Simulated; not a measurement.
Theory: DFT PBE, scalar-relativistic, plane waves, PAW. All cells share a 420 eV cutoff and Γ-centred k meshes spaced about 0.3 Å⁻¹ or finer (0.25 for metals, 2π included). No spin polarisation.

All energies are static (0 K, no zero-point motion).

Two forms of Cs₂ScCd₂ were relaxed alike.

A.

```
CELL_PARAMETERS angstrom
5.26082 0.00000 0.00000
0.00000 5.26082 0.00000
0.00000 0.00000 18.89661
ATOMIC_POSITIONS crystal
Cs 0.50000 0.50000 0.00000
Cs 0.00000 0.00000 0.00000
Cs 0.50000 0.00000 0.26083
Cs 0.00000 0.50000 0.73917
Sc 0.50000 0.00000 0.50013
Sc 0.00000 0.50000 0.49987
Cd 0.50000 0.50000 0.41574
Cd 0.00000 0.00000 0.41574
Cd 0.00000 0.00000 0.58426
Cd 0.50000 0.50000 0.58426
```

B.

```
CELL_PARAMETERS angstrom
4.15436 0.00000 0.00000
0.00000 4.15436 0.00000
0.00000 0.00000 12.72380
ATOMIC_POSITIONS crystal
Cs 0.00000 0.00000 0.78556
Cs 0.00000 0.00000 0.21444
Sc 0.00000 0.00000 0.50000
Cd 0.50000 0.50000 0.00000
Cd 0.50000 0.50000 0.50000
```

Question: Which form is favoured at zero pressure, and by what margin per atom?

Answer: A is lower, by 129 meV/atom. A has space group P4/nmm (No. 129), 52.3 Å³/atom and no gap on its mesh; B has space group P4/mmm (No. 123), 43.9 Å³/atom and no gap. Counting all near atoms (those within 1.25 times the shortest distance at each site; a plus sign parts nearer from farther groups; a slash parts the counts of unlike sites), A has Cs 4/4+1, Sc 8+4, Cd 5+4 and B has Cs 1+8, Sc 4+2, Cd 4/12. The lower one is the more open, so pressure narrows the difference. Even the lower one lies +0.13 eV/atom against the reference forms of the elements (uncorrected), so neither is stable at this level. In A, around Cs on a site of symmetry -4m2 lie 4 Cs at 3.72 Å and 4 Cs at 5.26 Å; Sc is surrounded by 8 Cd at 3.07–3.08 Å, 4 Sc at 3.72 Å and 1 Cs at 4.52 Å; Cd has 4 Sc at 3.07–3.08 Å, 1 Cd at 3.18 Å, 4 Cd at 3.72 Å and 2 Cs at 3.94 Å; 1 more site not described. In B, around Cs lie 1 Sc at 3.63 Å, 4 Cd at 4.01 Å, 4 Cs at 4.15 Å and 4 Cd at 4.67 Å; around Sc lie 4 Cd at 2.94 Å and 2 Cs at 3.63 Å; Cd on its first site has 8 Cs at 4.01 Å and 4 Cd at 4.15 Å; 1 more site not described. Both come from trial cells of a structure search, whose lowest cell (Cmmm, 41.5 Å³/atom) lies 63 meV/atom below the lower of the two.

A magnetic state wasn't ruled out in cells without spin, among them P4/nmm. Trial moments fell under 0.15 μB along the way in P4/nmm and P4/mmm; another start might hold them. Cells relaxed within their symmetry can be saddle points. Some candidate types were left out of the draw beforehand, so a known form may be missing.

Wall-clock times with 5 to 10 atoms in the input, where recorded: PBE single point (2 runs), 21 to 89 s each; PBE cell relaxation (3 runs), 1.8 to 5 min each. They ran on one thread of Intel Xeon Platinum 8488C (Sapphire Rapids). Launch command: `dft run input.yaml --threads 1 --pin off --max-ram 2560MiB --backend cpu --events-out ev --progress --plain --runs-dir out`. Each time covers all that its run computed. The hosts were shared, so the times are rough. The program was a development build.
